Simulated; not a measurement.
Trial structures of ZrZn₄N: starts and ends

Theory: DFT PBE, scalar-relativistic, plane waves, PAW. All cells share a 420 eV cutoff and Γ-centred k meshes spaced at most about 0.3 Å⁻¹ (about 0.25 or finer for metals, 2π included). Collinear spin in cells that started with moments and kept them past the coarse steps, no spin elsewhere.

Each guess was relaxed in cell and atoms at zero pressure, within the symmetry of its start. These are static total energies at zero pressure. Coordination counts Zn or Zr atoms around N (for each partner element, those within 1.25 times its shortest distance or 1.15 times the sum of covalent radii, where it is the nearest in units of that sum or under 1.3; the shortest distance is added where it exceeds 1.18 times the sum of covalent radii).

```
guess     made from  start group  V start (Å³/atom)  end group  V end (Å³/atom)  coordination at the end  gap on mesh (eV)  largest moment (μB)  E over the lowest end (meV/atom)
    1  BaSrGa4 type       P6/mmm               16.5     P6/mmm             15.1                      N 2                 0                    -                                 9
    2   random cell        F-43m               16.7          ?                ?                        ?                 ?                    ?                                 ?
    3  CeCo4Cu type        P-6m2               14.2      P-6m2             14.9                      N 9                 0                    -                                 0
    4  GdInCu4 type        F-43m               12.8      F-43m             15.4           N 4 from 3.1 Å                 0                    -                               346
    5   random cell       P6/mmm               16.8     P6/mmm             29.2                      N 2                 0                    -                               569
```

Guess 2 as it starts:

```cif
data_structure
_symmetry_space_group_name_H-M 'P 1'
_symmetry_Int_Tables_number 1
_cell_length_a 5.2169
_cell_length_b 5.2169
_cell_length_c 5.2169
_cell_angle_alpha 60.000
_cell_angle_beta 60.000
_cell_angle_gamma 60.000
_cell_volume 100.40
loop_
_atom_site_label
_atom_site_type_symbol
_atom_site_fract_x
_atom_site_fract_y
_atom_site_fract_z
_atom_site_occupancy
Zr1 Zr 0.50000 0.50000 0.50000 1
Zn1 Zn 0.15557 0.15557 0.15557 1
Zn2 Zn 0.15557 0.15557 0.53330 1
Zn3 Zn 0.15557 0.53330 0.15557 1
Zn4 Zn 0.53330 0.15557 0.15557 1
N1 N 0.00000 0.00000 0.00000 1
```

Question: Fill in the missing row: what does this guess relax into, and where does it rank?

Answer: It ends in space group F-43m (No. 216), with a = 7.888 Å, 20.5 Å³/atom and no gap, with moments up to 0.2 μB. It lies 185 meV/atom over the lowest end, above guess 1 and below guess 4. Counting Zn or Zr atoms around N, this end has N 4 and the lowest (guess 3) has N 9.

Space group F-43m (No. 216). a = 7.888 Å, b = 7.888 Å, c = 7.888 Å, α = 90.00°, β = 90.00°, γ = 90.00°
| atom | site | symmetry | x | y | z |
| --- | --- | --- | --- | --- | --- |
| Zr | 4b | -43m | 0.5000 | 0.0000 | 0.0000 |
| Zn | 16e | .3m | 0.1390 | 0.1390 | 0.8610 |
| N | 4a | -43m | 0.0000 | 0.0000 | 0.0000 |

The zero of energy is the elements' standard structures at the same level (N₂ as a molecule); no fitted shifts are applied.

Question: Is the lowest end bound against the elements?

Answer: No: its formation energy is +0.32 eV/atom. The separate elements lie lower, so it is unstable against them.

For metals, differences of a few meV/atom aren't resolved. A magnetic state wasn't ruled out in cells without spin, among them F-43m at 15.4 Å³/atom. Another magnetic order may lie lower. Cells relaxed within their symmetry can be saddle points. A lower structure may well exist outside this small set. Some candidate types were left out of the draw beforehand, so a known form may be missing.

Cost: 5 of the runs behind this (PBE cell relaxation; inputs of 6 atoms) took 1.7 to 13 min of wall time each (median 4.3 min), on one thread of Intel Xeon at 2.5 GHz (Skylake/Cascade Lake). Launch command: `dft run input.yaml --threads 1 --pin off --max-ram 2560MiB --backend cpu --events-out ev --progress --plain --runs-dir out`. The hosts were shared, so the times are rough. The program was a development build.
